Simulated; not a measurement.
**GaAs: from a first guess to the relaxed wurtzite type**

First guess:

```yaml
crystal:
  lattice:
    - [4.10232, 0.00000, 0.00000]
    - [-2.05116, 3.55272, 0.00000]
    - [0.00000, 0.00000, 6.68679]
  atoms:
    - { symbol: Ga, position: [0.33333, 0.66667, 0.00000] }
    - { symbol: Ga, position: [0.66667, 0.33333, 0.50000] }
    - { symbol: As, position: [0.33333, 0.66667, 0.37600] }
    - { symbol: As, position: [0.66667, 0.33333, 0.87600] }
```

Theory: DFT, PBE, PAW with the program's default frozen-core files, scalar-relativistic.

Cell and atoms relax within the symmetry of the start on a 9×9×5 k mesh with 0.05 eV Fermi–Dirac smearing.

The start is built from a prototype, known or not as a phase of this compound; the cutoff is 420 eV.

Task: What is the pressure of the first guess?

Result: -1.53 GPa.

Task: What does it relax to?

Result: a = 4.050 Å, b = 4.050 Å, c = 6.675 Å, α = 90.00°, β = 90.00°, γ = 120.00° (conventional cell), 23.70 Å³ per atom:
```xyz
4
Lattice="4.0499 0.0000 0.0000 -2.0249 3.5073 0.0000 0.0000 0.0000 6.6748" Properties=species:S:1:pos:R:3 pbc="T T T"
Ga    0.0000    2.3382    0.0064
Ga    2.0249    1.1691    3.3438
As    0.0000    2.3382    2.5034
As    2.0249    1.1691    5.8408
```

Task: How much energy does the relaxation release?

Result: 4 meV/atom.

The run behind this (4 atoms in its input) took 49 s of wall time on one thread of Intel Xeon Platinum 8259CL (Skylake/Cascade Lake), with a peak memory of 0.46 GiB. The command was `dft run input.yaml --threads 1 --pin off --max-ram 3072MiB --backend cpu --events-out ev --progress --plain --runs-dir out`. The host was shared, and the program was a development build.
